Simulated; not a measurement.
Theory: DFT PBE, scalar-relativistic, plane waves, PAW. Settings: cutoff 420 eV, Γ-centred meshes spaced at most about 0.3 Å⁻¹, and about 0.25 Å⁻¹ or finer for metals (2π included), Gaussian smearing. No spin polarisation in the final relaxations.

Each of these unrelaxed guesses is relaxed in cell and atoms within its symmetry. A guess keeps its type if space group and coordination stay and the shape of the cell changes little (axis ratios within about 15 %, angles within 6°); the volume may change.

1. B5Ru

Space group Amm2 (No. 38). a = 4.435 Å, b = 3.351 Å, c = 6.383 Å, α = 90.00°, β = 90.00°, γ = 90.00°
```csv
atom,site,symmetry,x,y,z
B,8f,1,0.1695,0.7368,0.1029
B,2a,mm2,0.0000,0.0000,0.3157
Ru,2b,mm2,0.5000,0.5000,0.4640
```

2. MoPdS5 (collinear spin from parallel moments)

Space group P4/mmm (No. 123). a = 4.275 Å, b = 4.275 Å, c = 7.713 Å, α = 90.00°, β = 90.00°, γ = 90.00°
| atom | site | symmetry | x | y | z |
| --- | --- | --- | --- | --- | --- |
| Mo | 1b | 4/mmm | 0.0000 | 0.0000 | 0.5000 |
| Pd | 1c | 4/mmm | 0.5000 | 0.5000 | 0.0000 |
| S | 4i | 2mm. | 0.0000 | 0.5000 | 0.2794 |
| S | 1a | 4/mmm | 0.0000 | 0.0000 | 0.0000 |

3. Zr2BiB

Space group P4/mmm (No. 123). a = 4.851 Å, b = 4.851 Å, c = 4.413 Å, α = 90.00°, β = 90.00°, γ = 90.00°
```json
{"atom": "Zr", "site": "2f", "symmetry": "mmm.", "x": "0.5000", "y": "0.0000", "z": "0.0000"}
{"atom": "B", "site": "1a", "symmetry": "4/mmm", "x": "0.0000", "y": "0.0000", "z": "0.0000"}
{"atom": "Bi", "site": "1d", "symmetry": "4/mmm", "x": "0.5000", "y": "0.5000", "z": "0.5000"}
```

4. Cd3Hg2Se5

Space group R3m:H (No. 160). a = 4.229 Å, b = 4.229 Å, c = 51.791 Å, α = 90.00°, β = 90.00°, γ = 120.00°
```
atom  site  symmetry       x       y       z
  Cd    3a        3m  0.0000  0.0000  0.2000
  Cd    3a        3m  0.6667  0.3333  0.1333
  Cd    3a        3m  0.3333  0.6667  0.0667
  Hg    3a        3m  0.0000  0.0000  0.0000
  Hg    3a        3m  0.3333  0.6667  0.2667
  Se    3a        3m  0.3333  0.6667  0.3167
  Se    3a        3m  0.0000  0.0000  0.2500
  Se    3a        3m  0.6667  0.3333  0.1833
  Se    3a        3m  0.3333  0.6667  0.1167
  Se    3a        3m  0.0000  0.0000  0.0500
```

**Question.** Which guesses survive the relaxation?

**Answer.** Guesses 3 and 4 keep their type.

| guess | kept | start group | end group | V start (Å³/atom) | V end | b/a and c/a, end over start | nearest neighbours start | nearest neighbours end |
| --- | --- | --- | --- | --- | --- | --- | --- | --- |
| 1 | no | Amm2 | P4/mmm | 7.9 | 7.7 | - | B 2/4, Ru 4 | B 6/8, Ru 8 |
| 2 | no | P4/mmm | P4/mmm | 20.1 | 20.8 | 1.00, 1.77 | Mo 8, Pd 12, S 10/12 | Mo 8, Pd 4, S 4/6 |
| 3 | yes | P4/mmm | P4/mmm | 26.0 | 22.8 | 1.00, 0.99 | B 4, Bi 8, Zr 2 | B 4, Bi 8, Zr 2 |
| 4 | yes | R3m | R3m | 26.7 | 30.1 | 1.00, 1.00 | Cd 4, Hg 4, Se 4 | Cd 4, Hg 4, Se 4 |

Neighbours count within 15 % of an atom's shortest distance; end groups are read at 0.02 Å (0.05 Å in metals).

Weakly bound directions are ill-defined at this level, which has no dispersion term (MoPdS5 P4/mmm). Spin–orbit coupling, which can matter for Bi and Hg, is left out. Cells relaxed within their symmetry can be saddle points.

In counts of neighbours, a slash parts the counts of unlike sites.

Run times: 4 of the runs behind this (PBE cell relaxation; inputs of 4 to 10 atoms) took 2.3 to 23 min of wall time each, on 1 to 4 threads of Arm Neoverse N1. Launch command of the longest: `dft run input.yaml --threads 4 --pin off --max-ram 8192MiB --backend cpu --events-out ev --progress --plain --runs-dir out`. The hosts were shared with other jobs. The program was a development build.
